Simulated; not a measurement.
Level of theory: DFT PBE, scalar-relativistic, plane waves, PAW. Settings: cutoff 420 eV, Γ-centred meshes spaced at most about 0.3 Å⁻¹, and about 0.25 Å⁻¹ or finer for metals (2π included), Gaussian smearing. No spin polarisation in the final relaxations.

These are static total energies at zero pressure.

Two forms of Ga2SnSe2 were relaxed alike.

A.

```xyz
5
Lattice="3.9181 0.0000 0.0000 0.0000 3.9181 0.0000 0.0000 0.0000 8.1025" Properties=species:S:1:pos:R:3 pbc="T T T"
Ga    0.0000    0.0000    5.3549
Ga    0.0000    0.0000    2.7476
Sn    0.0000    0.0000    0.0000
Se    1.9591    1.9591    2.7750
Se    1.9591    1.9591    5.3275
```

B.

```xyz
5
Lattice="-2.5996 2.5996 4.2863 2.5996 -2.5996 4.2863 2.5996 2.5996 -4.2863" Properties=species:S:1:pos:R:3 pbc="T T T"
Ga    0.0000    0.0000    3.0242
Ga    0.0000    0.0000    5.5483
Sn    0.0000    0.0000    0.0000
Se    0.0000    2.5996    2.1431
Se    2.5996    0.0000    2.1431
```

Question: Which is lower in energy, and by how much?

Answer: B is lower, by 132 meV/atom. A has space group P4/mmm (No. 123), 24.9 Å³/atom and no gap on its mesh; B has space group I4/mmm (No. 139), 23.2 Å³/atom and no gap. Counting Se atoms around Ga and Sn (those within 1.25 times the shortest such distance or 1.15 times the sum of covalent radii, 1.27 where that leaves under three; the shortest distance is added where it exceeds 1.18 times the sum of covalent radii), A has Ga 4, Sn 8 from 3.9 Å and B has Ga 4, Sn 8 from 3.4 Å. A holds Se–Se pairs (shortest 2.55 Å); in B the shortest Se–Se distance is 3.68 Å. The denser one is the lower, and pressure would at first widen the difference. In A, Ga is surrounded by 1 Ga at 2.61 Å, 1 Sn at 2.75 Å and 4 Se at 2.77 Å; Sn has 2 Ga at 2.75 Å; Se has 1 Se at 2.55 Å and 4 Ga at 2.77 Å. In B, around Ga lie 1 Ga at 2.52 Å, 4 Se at 2.74 Å and 1 Sn at 3.02 Å; Sn is surrounded by 2 Ga at 3.02 Å and 8 Se at 3.37 Å; Se is surrounded by 4 Ga at 2.74 Å and 4 Sn at 3.37 Å. Both come from invented guesses. A third cell relaxed alike, in P-3m1, lies 130 meV/atom below the lower of the two.

Cells relaxed within their symmetry can be saddle points.

Run times: 3 of the runs behind this (PBE cell relaxation; inputs of 5 atoms) took 4.8 to 6.1 min of wall time each, on one thread of AMD EPYC (Zen 3). Launch command: `dft run input.yaml --threads 1 --pin off --max-ram 2560MiB --backend cpu --events-out ev --progress --plain --runs-dir out`. The hosts were shared with other jobs. The program was a development build.
